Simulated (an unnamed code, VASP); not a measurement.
# Al95N95O (V_Al-O_N): VASP beside the unnamed code, part 2 of 2

Aim: how closely do two programs agree when they are given the same cell, functional and k mesh? The cell is taken from a series of runs on this material, whose earlier steps may have relaxed, scaled, displaced or heated it; both programs get it as it stands.

VASP 6.6.1 and the unnamed code.

So far: Starting point; the unnamed code: single point, PBE.

### 3. VASP: single point, PBE

Level of this step: PBE, spin-polarised from a ferromagnetic start; plane waves and PAW (Al, N, O) (VASP).

The same cell, functional, mesh and smearing now go to VASP, with its own data sets.

Lines of VASP's logs that name or quote its potential files are left out.

File INCAR:

```
SYSTEM = Al95N95O
PREC = Accurate
ENCUT = 520
EDIFF = 1E-06
NELM = 200
ISMEAR = -1
SIGMA = 0.01
LREAL = Auto
ALGO = Normal
GGA = PE
NELECT = 767
NBANDS = 517
ISPIN = 2
MAGMOM = 0 -0 0 -0 0 0 0 -0 0 0 0 0 -0 0 -0 -0 0 0 -0 -0 -0 0 0 0 0 -0 0 -0 0 -0 -0 -0 0 -0 0 0 -0 -0 0 0 0 0 -0 0 0 0 0 0 -0 0 -0 0 0 0 -0 0 0 0 0 0 -0 -0 -0 0 -0 -0 0 -0 0 0 0 0 -0 0 -0 0 -0 -0 -0 0 0 -0 0 -0 -0 -0 0 0 0 0 0 0 0 0 0 0 0 0 0 0 0 0 0.01 0.03 0 0 0 -0 -0 0 -0 -0 0 0 0 0 0 0 -0 -0 0 0 0 0 0 0.01 0.27 0.01 0 -0 0 0 0.02 0 0 0 0 0 0 0 0 0 0 0 0 0 0 0 0 0.01 0.27 0 0 0 0 0 0 0 -0 0 0 0 0 -0 0 -0 0 0 -0 0 -0 0 0 0 0.03 -0 0 -0 0 -0 0.02 -0 0 0 0 0 0 0 0 0 0
LORBIT = 11
LWAVE = .FALSE.
LCHARG = .FALSE.
ISIF = 2
NUPDOWN = 1
LASPH = .TRUE.
GGA_COMPAT = .FALSE.
```

File POSCAR:

```
Al95N95O
1.0
   12.5209048466      0.0000000000      0.0000000000
   -6.2604524233     10.8434216755      0.0000000000
    0.0000000000      0.0000000000     15.0539412422
Al N O
95 95 1
Direct
    0.1671596567      0.0837555728      0.1652493503
    0.0840245072      0.1676317927      0.3316784273
    0.1660485008      0.0825260054      0.4993460702
    0.0849286644      0.1674321509      0.6658149345
[... 4 atom lines left out ...]
    0.1671274271      0.3340397595      0.4996263995
[... 16 atom lines left out ...]
    0.3334901995      0.1668638817      0.3317113814
    0.4165947295      0.0825265997      0.4993454606
    0.3341333561      0.1681502594      0.6689038162
[... 3 atom lines left out ...]
    0.3330862848      0.4176091990      0.3319531542
    0.3341996138      0.4162842474      0.6670081007
    0.4167179019      0.3333198194      0.8203379657
[... 3 atom lines left out ...]
    0.4174798849      0.5837130101      0.4996405515
[... 10 atom lines left out ...]
    0.5837234954      0.1676314705      0.3316784894
[... 1 atom line left out ...]
    0.5826202205      0.1674325995      0.6658143208
[... 3 atom lines left out ...]
    0.5846411939      0.4176102207      0.3319556019
    0.6670281198      0.3340422946      0.4996244241
    0.5821976121      0.4162823336      0.6670059833
[... 3 atom lines left out ...]
    0.5832510946      0.6663860520      0.3318928449
    0.6663493123      0.5837098291      0.4996387778
    0.5831352071      0.6661537639      0.6661369453
[... 33 atom lines left out ...]
    0.1670810206      0.0836274506      0.2929393772
    0.0851245952      0.1667914732      0.4591875797
    0.1679055296      0.0834708549      0.6253431741
[... 3 atom lines left out ...]
    0.1658164765      0.3327513850      0.2907023240
    0.0812733255      0.4159374501      0.4597353641
    0.1664373634      0.3332945445      0.6265925224
[... 10 atom lines left out ...]
    0.0829467325      0.9162244586      0.4597822672
[... 4 atom lines left out ...]
    0.4166634706      0.0836278556      0.2929395847
    0.4156820825      0.0834717924      0.6253425864
[... 3 atom lines left out ...]
    0.4164354413      0.3327530578      0.2937595309
    0.3222437504      0.4282949291      0.4531576153
    0.4163850239      0.3326590014      0.6536445399
[... 3 atom lines left out ...]
    0.4177649474      0.5846604886      0.2906528186
    0.3338631493      0.6688092659      0.4597461764
    0.4171199793      0.5841309905      0.6267215821
[... 4 atom lines left out ...]
    0.3333948558      0.9162251622      0.4597824163
[... 5 atom lines left out ...]
    0.5817831606      0.1667925384      0.4591875717
[... 4 atom lines left out ...]
    0.6670516765      0.3327517958      0.2907032274
    0.6061648820      0.4282938956      0.4531576701
    0.6669720326      0.3332951803      0.6265912304
[... 3 atom lines left out ...]
    0.6670122244      0.5846599601      0.2906537565
    0.5840054938      0.6678931989      0.4592973415
    0.6671265487      0.5841291807      0.6267205160
[... 16 atom lines left out ...]
    0.8347797930      0.4159374366      0.4597354360
[... 5 atom lines left out ...]
    0.8350619685      0.6688079706      0.4597459537
[... 9 atom lines left out ...]
    0.3219063963      0.1436977462      0.4535701543
```

File KPOINTS:

```
Automatic mesh
0
Gamma
1 1 1
0 0 0
```

PAW data sets: Al, N and O (PBE family, release 64).

On the command line:

```console
export OMP_NUM_THREADS=3
mpirun -np 1 vasp_gam
```

The log of the run:

```text
[banner, memory and clock lines left out]
running    1 mpi-ranks, on    1 nodes
[...]
Offloading initialized ...    1 GPUs detected
[...]
LDA part: xc-table for (Slater+PW92), standard interpolation
 POSCAR, INCAR and KPOINTS ok, starting setup
[...]
entering main loop
       N       E                     dE             d eps       ncg     rms          rms(c)
DAV:   1     0.551859228065E+04    0.55186E+04   -0.40682E+05  2076   0.143E+03
DAV:   2    -0.101711010937E+04   -0.65357E+04   -0.61872E+04  2670   0.320E+02
DAV:   3    -0.162174775817E+04   -0.60464E+03   -0.59894E+03  2480   0.101E+02
DAV:   4    -0.163511727180E+04   -0.13370E+02   -0.13311E+02  2464   0.164E+01
DAV:   5    -0.163539767047E+04   -0.28040E+00   -0.27998E+00  2480   0.236E+00BRMIX: very serious problems
 the old and the new charge density differ
 old charge density:   766.00000 new  766.99999
    0.837E+01
DAV:   6    -0.140974726020E+04    0.22565E+03   -0.95039E+02  2400   0.350E+01    0.292E+01
DAV:   7    -0.141030225822E+04   -0.55500E+00   -0.28368E+01  2360   0.665E+00    0.202E+01
DAV:   8    -0.140979835109E+04    0.50391E+00   -0.27323E+00  2408   0.285E+00    0.335E+00
DAV:   9    -0.140972272322E+04    0.75628E-01   -0.60849E-01  2536   0.111E+00    0.163E+00
[...]
DAV:  16    -0.140975676688E+04   -0.17476E-04   -0.23734E-05  2248   0.752E-03    0.139E-02
DAV:  17    -0.140975677108E+04   -0.42081E-05   -0.11030E-05  2512   0.512E-03    0.503E-03
DAV:  18    -0.140975677167E+04   -0.59033E-06   -0.31002E-06  2032   0.281E-03
   1 F= -.14097568E+04 E0= -.14097561E+04  d E =-.129051E-02  mag=     0.9984
```

Parts of OUTCAR (step 3):

```text
 magnetization (x)
# of ion       s       p       d       tot
------------------------------------------
    1        0.000   0.000   0.000   0.000
    2       -0.000  -0.000   0.000  -0.000
    3       -0.000   0.000   0.000   0.000
    4       -0.000  -0.000   0.000  -0.000
    5       -0.000   0.000   0.000   0.000
    6        0.000   0.000   0.000   0.000
[...]
189        0.000   0.000   0.000   0.000
  190       -0.000   0.000   0.000   0.000
  191       -0.000   0.001   0.000   0.000
--------------------------------------------------
tot          0.013   0.651   0.000   0.664
```

The run ends at a pressure of 0.82 GPa, with forces up to 0.31 eV/Å.

### 4. Differences

Known differences besides the potentials themselves: VASP starts from the moments at which the unnamed code ended; the cutoff is 420 eV in the unnamed code and 520 eV in VASP (PREC = Accurate, projectors in real space); site moments are counted in spheres of each program's own size. Total energies have different zeros and are not compared.

The two programs side by side:

| quantity | unnamed code | VASP | difference |
| --- | --- | --- | --- |
| total moment, fixed by the input (μB) | 1.00 | 1.00 | 0.00 |
| moment on N127 (μB) | 0.27 | 0.27 | +0.01 |
| moment on N151 (μB) | 0.27 | 0.27 | +0.01 |

Forces on 10 of the 191 atoms, those with the largest forces and the largest differences (eV/Å; atoms numbered as in POSCAR):

| atom | unnamed code x, y, z | VASP x, y, z |
| --- | --- | --- |
| Al3 | 0.089, -0.009, -0.063 | 0.079, -0.013, -0.058 |
| Al9 | 0.076, -0.155, 0.107 | 0.074, -0.154, 0.107 |
| Al27 | -0.089, -0.009, -0.063 | -0.079, -0.013, -0.058 |
| Al28 | 0.000, -0.230, -0.092 | 0.000, -0.236, -0.092 |
| Al34 | 0.000, 0.046, 0.200 | 0.000, 0.046, 0.200 |
| Al56 | -0.076, -0.155, 0.107 | -0.074, -0.154, 0.107 |
| N127 | 0.219, -0.037, 0.219 | 0.217, -0.034, 0.218 |
| N128 | 0.000, 0.105, -0.231 | 0.000, 0.106, -0.235 |
| N151 | -0.219, -0.037, 0.219 | -0.217, -0.034, 0.218 |
| O191 | 0.000, -0.075, -0.049 | 0.000, -0.082, -0.056 |

The forces differ by 1.8 meV/Å r.m.s., which is 4.8 % of the r.m.s. force of 0.037 eV/Å (both taken over all components). The cell carries a charge of -1 e against a uniform background, so its pressure also hangs on how the neutralising background is counted, and in a defect's cell a gap may be the spacing between its levels.

### 5. Summary of results

| Quantity | Value |
| --- | --- |
| r.m.s. force difference (single point, PBE) | 1.8 meV/Å |

**Reading.** The r.m.s. force difference is 1.8 meV/Å (single point, PBE), within the 12 meV/Å picked in this series as the mark of a large difference. Such differences can come from data sets, numerical settings and the points named under the comparisons, not from the functional's error against experiment.

[Lines on the potential files, build, host, timing and source positions are cut from VASP's logs without a mark.]

[Logs are printed without paths, hosts, clocks, repeated set-up lines and the standing remarks that a program may print on its own settings, such as how far it seeks lower states.]

[Hosts, paths, dates, database ids (printed as entryN), source tags and the programs' standing remarks are cut or masked in the printed files.]

[VASP runs that did not converge can be left out without a line of their own.]
